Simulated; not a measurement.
**Boltzmann transport of GaO at constant τ**

Computed with DFT PBEsol, scalar-relativistic, plane waves, PAW. Cutoff 420 eV, 12×12×12 k-points (Γ-centred), Gaussian smearing of 0.02 eV. No spin polarisation.

Equilibrium structure at this level:
```xyz
4
Lattice="1.5298 0.8832 6.7078 -1.5298 0.8832 6.7078 0.0000 -1.7665 6.7078" Properties=species:S:1:pos:R:3 pbc="T T T"
Ga    0.0000    0.0000    1.2388
Ga    0.0000    0.0000   18.8884
O     0.0000    0.0000   15.3875
O     0.0000    0.0000   11.4533
```

The cell was built by swapping an element in a database structure (itself possibly hypothetical) and relaxing; it need not be the stable form of this composition. The crystal is built of layers and no dispersion correction was added, so the binding between them is poorly described, and with it their spacing and whatever depends on it.

Constant relaxation time and rigid bands. The levels are interpolated over the whole zone and filled by a Fermi function at the stated temperature, with the chemical potential set by the electron count. The Kohn–Sham gap on the mesh is 1.28 eV and isn't corrected.

(1) Give the Seebeck coefficient (μV/K; xx, yy, zz) and the conductivity masses (m_e; principal values, sorted) at 900 K against doping (cm⁻³).

(2) At 10¹⁸ cm⁻³, which carrier is lighter?

Results:

(1)
```
doping S              m*
n 1e18  -475 -475 -464  0.31 0.31 0.31
n 1e19  -283 -283 -272  0.32 0.32 0.32
n 1e20  -117 -117 -106  0.34 0.34 0.37
n 1e21     -42 -42 -12  0.46 0.46 0.82
p 1e18     636 636 784  1.96 5.29 5.29
p 1e19     717 717 690  2.10 6.32 6.32
p 1e20     522 522 492  2.11 6.34 6.34
p 1e21     322 322 294  2.18 6.38 6.38
```

(2) Electrons, 0.31 against 3.38 m_e (harmonic means of the principal values).

Cost: 1 run of about 20 core-minutes, on Oxide Virtual Turin-like Processor (Zen 5) (shared hosts).